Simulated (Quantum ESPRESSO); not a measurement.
# H-SiC-H chair, 1 layer: a series in the field along the normal, part 3 of 4

What law, if any, do the results for H-SiC-H chair, 1 layer follow against the field along the normal?

Quantum ESPRESSO 7.5; plane-wave DFT, PBE, GBRV ultrasoft pseudopotentials.

So far. Step 2 (Variable-cell relaxation of the reference):  The last row is no step: it is a fresh SCF in the final cell with a new plane-wave basis, -0 meV from the row before.

### 5. Bands along a path, 0 V/Å

Bands along a path place the edges.

The input, m0.bands.in:

```
&control
  prefix = 'm0.bands'
  outdir = './out'
  pseudo_dir = './pseudo'
  calculation = 'bands'
  tefield = .true.
  dipfield = .true.
/
&system
  ibrav = 0
  nat = 4
  ntyp = 3
  ecutwfc = 40
  ecutrho = 200
  occupations = 'smearing'
  smearing = 'fd'
  degauss = 0.002
  edir = 3
  emaxpos = 0.97
  eopreg = 0.04
  eamp = 0.0
  nbnd = 11
/
&electrons
  conv_thr = 1e-07
  mixing_beta = 0.4
  electron_maxstep = 120
  mixing_mode = 'local-TF'
/
ATOMIC_SPECIES
  H   1.0080  h_pbe_v1.4.uspp.F.UPF
  C   12.0110  c_pbe_v1.2.uspp.F.UPF
  Si  28.0850  si_pbe_v1.uspp.F.UPF
CELL_PARAMETERS angstrom
  3.10903467600000 0.00000000000000 0.00000000000000
  -1.55451733800000 2.69250301000000 0.00000000000000
  0.00000000000000 0.00000000000000 20.11333333300000
ATOMIC_POSITIONS crystal
  H   0.666666666700 0.333333333300 0.421365181100
  C   0.666666666700 0.333333333300 0.476544791300
  Si  0.333333333300 0.666666666700 0.505126218000
  H   0.333333333300 0.666666666700 0.579562417400
K_POINTS crystal_b
4
  0.0000000000 0.0000000000 0.0000000000 10
  0.5000000000 0.0000000000 0.0000000000 10
  0.3333333333 0.3333333333 0.0000000000 10
  0.0000000000 0.0000000000 0.0000000000 1
```

Started as:

```
$ cp -r out/m0.scf.save out/m0.bands.save
$ cp out/m0.scf.xml out/m0.bands.xml
$ OMP_NUM_THREADS=1 mpirun -n 4 pw.x -nk 4 -in m0.bands.in > m0.bands.out
```

The program printed:

```text
[banner, memory and clock lines left out]
Program PWSCF v.7.5 starts

          URL

     Presently no symmetry can be used with electric field

     Atomic positions and unit cell read from directory:
     ./out/m0.bands.save/

     G-vector sticks info

     bravais-lattice index     =            0
     lattice parameter (alat)  =       5.8752  a.u.
     unit-cell volume          =    1136.2200 (a.u.)^3
     number of atoms/cell      =            4
     number of atomic types    =            3
     number of electrons       =        10.00
     number of Kohn-Sham states=           11
     kinetic-energy cutoff     =      40.0000  Ry
     charge density cutoff     =     200.0000  Ry
     Exchange-correlation= SLA  PW   PBE  PBE
                           (   1   4   3   4   0   0   0)

     celldm(1)=   5.875224  celldm(2)=   0.000000  celldm(3)=   0.000000
     celldm(4)=   0.000000  celldm(5)=   0.000000  celldm(6)=   0.000000

     crystal axes: (cart. coord. in units of alat)
               a(1) = (   1.000000   0.000000   0.000000 )
               a(2) = (  -0.500000   0.866025   0.000000 )
               a(3) = (   0.000000   0.000000   6.469318 )

     reciprocal axes: (cart. coord. in units 2 pi/alat)
               b(1) = (  1.000000  0.577350 -0.000000 )
               b(2) = (  0.000000  1.154701  0.000000 )
               b(3) = (  0.000000 -0.000000  0.154576 )

     PseudoPot. # 1 for H  read from file:
     ./pseudo/h_pbe_v1.4.uspp.F.UPF
     Pseudo is Ultrasoft, Zval =  1.0
     Generated by new atomic code, or converted to UPF format
     Using radial grid of  615 points,  2 beta functions with:
                l(1) =   0
                l(2) =   0
     Q(r) pseudized with  8 coefficients,  rinner =    0.700

     PseudoPot. # 2 for C  read from file:
     ./pseudo/c_pbe_v1.2.uspp.F.UPF
     Pseudo is Ultrasoft + core correction, Zval =  4.0
     Generated by new atomic code, or converted to UPF format
     Using radial grid of  721 points,  4 beta functions with:
                l(1) =   0
                l(2) =   0
                l(3) =   1
                l(4) =   1
     Q(r) pseudized with  8 coefficients,  rinner =    1.100   1.100   1.100

     PseudoPot. # 3 for Si read from file:
     ./pseudo/si_pbe_v1.uspp.F.UPF
     Pseudo is Ultrasoft + core correction, Zval =  4.0
     Generated by new atomic code, or converted to UPF format
     Using radial grid of  899 points,  6 beta functions with:
                l(1) =   0
                l(2) =   0
                l(3) =   1
                l(4) =   1
                l(5) =   2
                l(6) =   2
     Q(r) pseudized with  8 coefficients,  rinner =    0.900   0.900   0.900
                                                       0.900   0.900

     atomic species   valence    mass     pseudopotential
     H                 1.00     1.00800     H ( 1.00)
     C                 4.00    12.01100     C ( 1.00)
     Si                4.00    28.08500     Si( 1.00)

     No symmetry found

   Cartesian axes

     site n.     atom                  positions (alat units)
         1        H      tau(   1) = (   0.5000000   0.2886751   2.7259453  )
         2        C      tau(   2) = (   0.5000000   0.2886751   3.0829197  )
         3        Si     tau(   3) = (  -0.0000000   0.5773503   3.2678220  )
         4        H      tau(   4) = (  -0.0000000   0.5773503   3.7493735  )

     number of k points=    31  Fermi-Dirac smearing, width (Ry)=  0.0020
                       cart. coord. in units 2pi/alat
        k(    1) = (   0.0000000   0.0000000   0.0000000), wk =   0.0645161
        k(    2) = (   0.0500000   0.0288675   0.0000000), wk =   0.0645161
        k(    3) = (   0.1000000   0.0577350   0.0000000), wk =   0.0645161
        k(    4) = (   0.1500000   0.0866025   0.0000000), wk =   0.0645161
        k(    5) = (   0.2000000   0.1154701   0.0000000), wk =   0.0645161
        k(    6) = (   0.2500000   0.1443376   0.0000000), wk =   0.0645161
        k(    7) = (   0.3000000   0.1732051   0.0000000), wk =   0.0645161
        k(    8) = (   0.3500000   0.2020726   0.0000000), wk =   0.0645161
        k(    9) = (   0.4000000   0.2309401   0.0000000), wk =   0.0645161
        k(   10) = (   0.4500000   0.2598076   0.0000000), wk =   0.0645161
        k(   11) = (   0.5000000   0.2886751   0.0000000), wk =   0.0645161
        k(   12) = (   0.4833333   0.3175426   0.0000000), wk =   0.0645161
        k(   13) = (   0.4666667   0.3464102   0.0000000), wk =   0.0645161
        k(   14) = (   0.4500000   0.3752777   0.0000000), wk =   0.0645161
        k(   15) = (   0.4333333   0.4041452   0.0000000), wk =   0.0645161
        k(   16) = (   0.4166667   0.4330127   0.0000000), wk =   0.0645161
        k(   17) = (   0.4000000   0.4618802   0.0000000), wk =   0.0645161
        k(   18) = (   0.3833333   0.4907477   0.0000000), wk =   0.0645161
        k(   19) = (   0.3666667   0.5196152   0.0000000), wk =   0.0645161
        k(   20) = (   0.3500000   0.5484828   0.0000000), wk =   0.0645161
        k(   21) = (   0.3333333   0.5773503   0.0000000), wk =   0.0645161
        k(   22) = (   0.3000000   0.5196152   0.0000000), wk =   0.0645161
        k(   23) = (   0.2666667   0.4618802   0.0000000), wk =   0.0645161
        k(   24) = (   0.2333333   0.4041452   0.0000000), wk =   0.0645161
        k(   25) = (   0.2000000   0.3464102   0.0000000), wk =   0.0645161
        k(   26) = (   0.1666667   0.2886751   0.0000000), wk =   0.0645161
        k(   27) = (   0.1333333   0.2309401   0.0000000), wk =   0.0645161
        k(   28) = (   0.1000000   0.1732051   0.0000000), wk =   0.0645161
        k(   29) = (   0.0666667   0.1154701   0.0000000), wk =   0.0645161
        k(   30) = (   0.0333333   0.0577350   0.0000000), wk =   0.0645161
        k(   31) = (   0.0000000   0.0000000   0.0000000), wk =   0.0645161

     Dense  grid:    54213 G-vectors     FFT dimensions: (  27,  27, 180)

     Smooth grid:    38883 G-vectors     FFT dimensions: (  24,  24, 160)

     The potential is recalculated from file :
     ./out/m0.bands.save/charge-density

     negative rho (up, down):  6.016E-04 0.000E+00

     Adding external electric field

     Computed dipole along edir(3) :
        Dipole               -0.1549 Ry au,         -0.3938 Debye
        Dipole field         -0.0017 Ry au,

        Potential amp.        0.1250 Ry
        Total length         36.4883 bohr

     Starting wfcs are   10 randomized atomic wfcs +    1 random wfcs

     Band Structure Calculation
     Davidson diagonalization with overlap

     ethr =  1.00E-09,  avg # of iterations = 51.1

     End of band structure calculation

          k = 0.0000 0.0000 0.0000 (  4847 PWs)   bands (ev):

   -16.8223 -10.4258  -5.7593  -3.3916  -3.3916   0.3077   1.2820   2.2188
     2.4604   2.5676   3.8241

          k = 0.0500 0.0289 0.0000 (  4809 PWs)   bands (ev):

   -16.7837 -10.3970  -5.7466  -3.6046  -3.4460   0.3547   1.3328   2.2591
     2.6053   2.6241   3.8478

          k = 0.1000 0.0577 0.0000 (  4813 PWs)   bands (ev):

   -16.6684 -10.3129  -5.7130  -4.1615  -3.5972   0.4930   1.4841   2.3726
     2.7559   2.9110   3.9030

          k = 0.1500 0.0866 0.0000 (  4818 PWs)   bands (ev):

   -16.4787 -10.1804  -5.6836  -4.8949  -3.8152   0.7158   1.7331   2.5236
     2.8717   3.0545   4.0488

          k = 0.2000 0.1155 0.0000 (  4812 PWs)   bands (ev):

   -16.2187 -10.0148  -5.9183  -5.4351  -4.0655   1.0080   2.0634   2.4421
     2.8832   3.3759   4.2834

          k = 0.2500 0.1443 0.0000 (  4828 PWs)   bands (ev):

   -15.8956  -9.8472  -6.6598  -5.4622  -4.3176   1.3059   2.0721   2.5676
     3.0932   3.8116   4.5339

          k = 0.3000 0.1732 0.0000 (  4850 PWs)   bands (ev):

   -15.5216  -9.7451  -7.3496  -5.4495  -4.5484   1.3335   2.1013   3.0674
     3.3129   4.3108   4.7019

          k = 0.3500 0.2021 0.0000 (  4866 PWs)   bands (ev):

   -15.1185  -9.8255  -7.7889  -5.4689  -4.7415   1.1030   2.4165   3.3943
     3.7933   4.3776   5.0539

          k = 0.4000 0.2309 0.0000 (  4846 PWs)   bands (ev):

   -14.7266 -10.1240  -7.9147  -5.5233  -4.8861   0.8912   2.6432   3.6321
     4.2077   4.5856   5.7648

          k = 0.4500 0.2598 0.0000 (  4862 PWs)   bands (ev):

   -14.4186 -10.4536  -7.8795  -5.5863  -4.9754   0.7573   2.7357   3.6495
     4.5810   5.3956   6.2302

          k = 0.5000 0.2887 0.0000 (  4868 PWs)   bands (ev):

   -14.2967 -10.5944  -7.8482  -5.6149  -5.0056   0.7121   2.7627   3.6033
     4.9741   5.7799   6.3240

          k = 0.4833 0.3175 0.0000 (  4870 PWs)   bands (ev):

   -14.2886 -10.5844  -7.8420  -5.6239  -5.0731   0.7763   2.8131   3.6149
     4.9638   5.7835   6.3267

          k = 0.4667 0.3464 0.0000 (  4866 PWs)   bands (ev):

   -14.2647 -10.5547  -7.8240  -5.6676  -5.2429   0.9458   2.9692   3.6499
     4.9192   5.7857   6.2520

          k = 0.4500 0.3753 0.0000 (  4866 PWs)   bands (ev):

   -14.2260 -10.5068  -7.7954  -5.8214  -5.4011   1.1671   3.2384   3.7104
     4.8042   5.7701   6.1597

          k = 0.4333 0.4041 0.0000 (  4874 PWs)   bands (ev):

   -14.1743 -10.4429  -7.7594  -6.1264  -5.4638   1.3871   3.5873   3.8241
     4.6055   5.7708   6.1718

          k = 0.4167 0.4330 0.0000 (  4888 PWs)   bands (ev):

   -14.1123 -10.3670  -7.7212  -6.4901  -5.4833   1.5758   3.7934   4.1073
     4.4491   5.8320   6.2465

          k = 0.4000 0.4619 0.0000 (  4892 PWs)   bands (ev):

   -14.0442 -10.2852  -7.6923  -6.8415  -5.4916   1.7227   3.8912   4.0255
     4.8483   5.9486   6.3461

          k = 0.3833 0.4907 0.0000 (  4892 PWs)   bands (ev):

   -13.9754 -10.2064  -7.6986  -7.1208  -5.4979   1.8238   3.8582   3.9636
     5.4090   6.1043   6.4535

          k = 0.3667 0.5196 0.0000 (  4886 PWs)   bands (ev):

   -13.9135 -10.1422  -7.7741  -7.2684  -5.5046   1.8783   3.7715   3.9996
     5.8671   6.2826   6.5841

          k = 0.3500 0.5485 0.0000 (  4870 PWs)   bands (ev):

   -13.8680 -10.1036  -7.8758  -7.3064  -5.5110   1.8950   3.7800   3.9802
     6.0854   6.4601   6.7289

          k = 0.3333 0.5774 0.0000 (  4866 PWs)   bands (ev):

   -13.8503 -10.0927  -7.9193  -7.3088  -5.5140   1.8950   3.8462   3.9159
     6.1325   6.5751   6.7452

          k = 0.3000 0.5196 0.0000 (  4884 PWs)   bands (ev):

   -13.9404 -10.0918  -7.7486  -7.3308  -5.4944   1.9342   3.5097   4.2232
     5.8339   6.2455   6.7578

          k = 0.2667 0.4619 0.0000 (  4874 PWs)   bands (ev):

   -14.2244  -9.9906  -7.4705  -7.2588  -5.4300   2.0949   3.0467   4.4599
     5.1832   5.7327   5.9615

          k = 0.2333 0.4041 0.0000 (  4864 PWs)   bands (ev):

   -14.6520  -9.7945  -7.5001  -6.7119  -5.3404   2.3463   2.6166   3.9918
     4.5652   5.4237   5.6413

          k = 0.2000 0.3464 0.0000 (  4878 PWs)   bands (ev):

   -15.1355  -9.6676  -7.3420  -6.1058  -5.2414   2.1546   2.6586   3.4305
     3.7602   4.9014   5.1620

          k = 0.1667 0.2887 0.0000 (  4870 PWs)   bands (ev):

   -15.6068  -9.7243  -6.8647  -5.6493  -5.0251   1.7000   2.8091   2.9825
     3.2033   4.2113   4.5845

          k = 0.1333 0.2309 0.0000 (  4836 PWs)   bands (ev):

   -16.0250  -9.9027  -6.1588  -5.5156  -4.5545   1.2440   2.3410   2.8737
     3.1000   3.6380   4.1521

          k = 0.1000 0.1732 0.0000 (  4804 PWs)   bands (ev):

   -16.3664 -10.1056  -5.6846  -5.1680  -4.0658   0.8503   1.8840   2.6420
     3.1034   3.2696   3.9015

          k = 0.0667 0.1155 0.0000 (  4796 PWs)   bands (ev):

   -16.6175 -10.2765  -5.7003  -4.3547  -3.6915   0.5539   1.5512   2.4226
     2.8234   3.0476   3.8857

          k = 0.0333 0.0577 0.0000 (  4803 PWs)   bands (ev):

   -16.7708 -10.3875  -5.7425  -3.6701  -3.4659   0.3703   1.3497   2.2723
     2.6291   2.6629   3.8546

          k = 0.0000 0.0000 0.0000 (  4847 PWs)   bands (ev):

   -16.8223 -10.4258  -5.7593  -3.3916  -3.3916   0.3077   1.2820   2.2188
     2.4604   2.5676   3.8241

     XML data file, pseudopotentials, collected wavefunctions

                                        0.00s GPU  (     462 calls)
```

It took 8.3 s on 4 MPI ranks of Arm Neoverse V1, shared host; peak memory 0.26 GiB; 33 s of CPU time.

Numbers from this step:

| Quantity | Value |
| --- | --- |
| conduction bottom, on the run's zero | 0.3077 eV |

Band numbers count within the set of bands kept for display. The electronic bands at the labelled points (eV, zero at the highest filled level of the SCF mesh; v1 is the highest filled band, c1 the lowest empty one):

```csv
point,v4,v3,v2,v1,c1,c2,c3,c4
Γ,-7.03,-2.37,0.00,0.00,3.70,4.67,5.61,5.85
halfway,-6.46,-3.27,-2.07,-0.93,4.70,5.46,5.96,6.48
M,-7.20,-4.46,-2.22,-1.61,4.10,6.15,7.00,8.37
halfway,-6.98,-4.33,-3.10,-2.09,4.97,7.19,7.50,7.84
K,-6.70,-4.53,-3.92,-2.12,5.29,7.24,7.31,9.52
halfway,-6.33,-3.47,-2.26,-1.63,5.09,6.20,6.37,6.59
Γ,-7.03,-2.37,0.00,0.00,3.70,4.67,5.61,5.85
```

The electronic bands as a text plot (rows in eV, shown from -7.2 to 6.0 only):

```
    5.7 |+++++++++++++++                     +++++++  +++  ++++++
    5.1 |   ++++                   ++++++++++       ++   ++++
    4.6 |+++    ++++++++       ++++                   +++    ++++
    4.0 |   ++++        +++++++                          ++++
    3.5 |+++                                                 ++++
    2.9 |
    2.4 |
    1.8 |
    1.3 |
    0.7 |
    0.2 |***                                                    *
   -0.3 | ******                                           *****
   -0.9 |   **  ******                                *******
   -1.4 |     **      *********                     **
   -2.0 |       *******************************************
   -2.5 |*********             ****               **  ***********
   -3.1 |         **               *           ***
   -3.6 |                           ****     **     **
   -4.2 |           ****    ************************
   -4.7 |               ****            ***
   -5.3 |
   -5.8 |
   -6.4 |       ********                     ************
   -6.9 |*******        *********************            ********
         Γ                   M           K                      Γ
```

Along this path the valence top lies at Γ and the conduction bottom at Γ.

### 6. Ground state, 0.05 V/Å

The input, m1.scf.in:

```
&control
  prefix = 'm1.scf'
  outdir = './out'
  pseudo_dir = './pseudo'
  calculation = 'scf'
  tprnfor = .true.
  tefield = .true.
  dipfield = .true.
/
&system
  ibrav = 0
  nat = 4
  ntyp = 3
  ecutwfc = 40
  ecutrho = 200
  occupations = 'smearing'
  smearing = 'fd'
  degauss = 0.002
  edir = 3
  emaxpos = 0.97
  eopreg = 0.04
  eamp = 0.00097235
  nbnd = 11
/
&electrons
  conv_thr = 1e-09
  mixing_beta = 0.4
  electron_maxstep = 120
  mixing_mode = 'plain'
  startingpot = 'file'
/
ATOMIC_SPECIES
  H   1.0080  h_pbe_v1.4.uspp.F.UPF
  C   12.0110  c_pbe_v1.2.uspp.F.UPF
  Si  28.0850  si_pbe_v1.uspp.F.UPF
CELL_PARAMETERS angstrom
  3.10903467600000 0.00000000000000 0.00000000000000
  -1.55451733800000 2.69250301000000 0.00000000000000
  0.00000000000000 0.00000000000000 20.11333333300000
ATOMIC_POSITIONS crystal
  H   0.666666666700 0.333333333300 0.421365181100
  C   0.666666666700 0.333333333300 0.476544791300
  Si  0.333333333300 0.666666666700 0.505126218000
  H   0.333333333300 0.666666666700 0.579562417400
K_POINTS automatic
  12 12 1 0 0 0
```

Started as:

```
$ cp -r out/m0.scf.save out/m1.scf.save
$ OMP_NUM_THREADS=1 mpirun -n 4 pw.x -nk 4 -in m1.scf.in > m1.scf.out
```

The program printed:

```text
[banner, memory and clock lines left out]
Program PWSCF v.7.5 starts
[...]
number of electrons       =        10.00
     number of Kohn-Sham states=           11
     kinetic-energy cutoff     =      40.0000  Ry
     charge density cutoff     =     200.0000  Ry
[...]
number of k points=    74  Fermi-Dirac smearing, width (Ry)=  0.0020
[...]
Dense  grid:    54213 G-vectors     FFT dimensions: (  27,  27, 180)
[...]
The initial density is read from file :
[...]
negative rho (up, down):  6.016E-04 0.000E+00
[...]
Starting wfcs are   10 randomized atomic wfcs +    1 random wfcs
[...]
negative rho (up, down):  6.015E-04 0.000E+00
[...]
estimated scf accuracy    <       0.00016967 Ry
[...]
negative rho (up, down):  6.017E-04 0.000E+00
[...]
estimated scf accuracy    <       0.00007152 Ry
[...]
negative rho (up, down):  6.018E-04 0.000E+00
[...]
estimated scf accuracy    <       0.00000033 Ry
[...]
negative rho (up, down):  6.016E-04 0.000E+00
[...]
estimated scf accuracy    <       0.00000020 Ry
[...]
negative rho (up, down):  6.015E-04 0.000E+00
[...]
estimated scf accuracy    <       0.00000002 Ry
[...]
negative rho (up, down):  6.015E-04 0.000E+00
[...]
estimated scf accuracy    <          1.4E-09 Ry
[...]
negative rho (up, down):  6.015E-04 0.000E+00
[...]
Computed dipole along edir(3) :
        Dipole               -0.1400 Ry au,         -0.3560 Debye
        Dipole field         -0.0015 Ry au,
        E field amplitude [Ha a.u.]:  9.7235E-04
        Potential amp.        0.1840 Ry
        Total length         36.4883 bohr
[...]
the Fermi energy is    -2.0213 ev
!    total energy              =     -23.45658530 Ry
     estimated scf accuracy    <          5.1E-11 Ry
     smearing contrib. (-TS)   =       0.00000000 Ry
     internal energy E=F+TS    =     -23.45658530 Ry
[...]
one-electron contribution =    -188.97093559 Ry
     hartree contribution      =      96.25758365 Ry
     xc contribution           =      -9.45038852 Ry
     ewald contribution        =      78.70666592 Ry
     electric field correction =       0.00048924 Ry
     convergence has been achieved in   7 iterations
     negative rho (up, down):  6.015E-04 0.000E+00
[...]
Total force =     0.003418     Total SCF correction =     0.000014
[...]
```

It took 20 s on 4 MPI ranks; peak memory 0.5 GiB; 80 s of CPU time.

Numbers from this step:

- free energy: -319.1431 eV
- Fermi energy: -2.021 eV
- dipole along the normal: -0.07412 e·Å
- valence top, on the run's zero: -3.387 eV
- conduction bottom, on the run's zero: 0.2022 eV
- gap by band count: 3.589 eV

(Part 3 of 4 ends here.)

[Logs are printed without paths, hosts, clocks, repeated set-up lines and the standing remarks that a program may print on its own settings, such as how far it seeks lower states.]

[Hosts, paths, dates, database ids (printed as entryN), source tags and the programs' standing remarks are cut or masked in the printed files.]

[Maps of the electrostatic potential energy from the unnamed code leave out the sawtooth potential of an applied field or a dipole correction, so their vacuum need not be flat; planar profiles and work functions include it.]
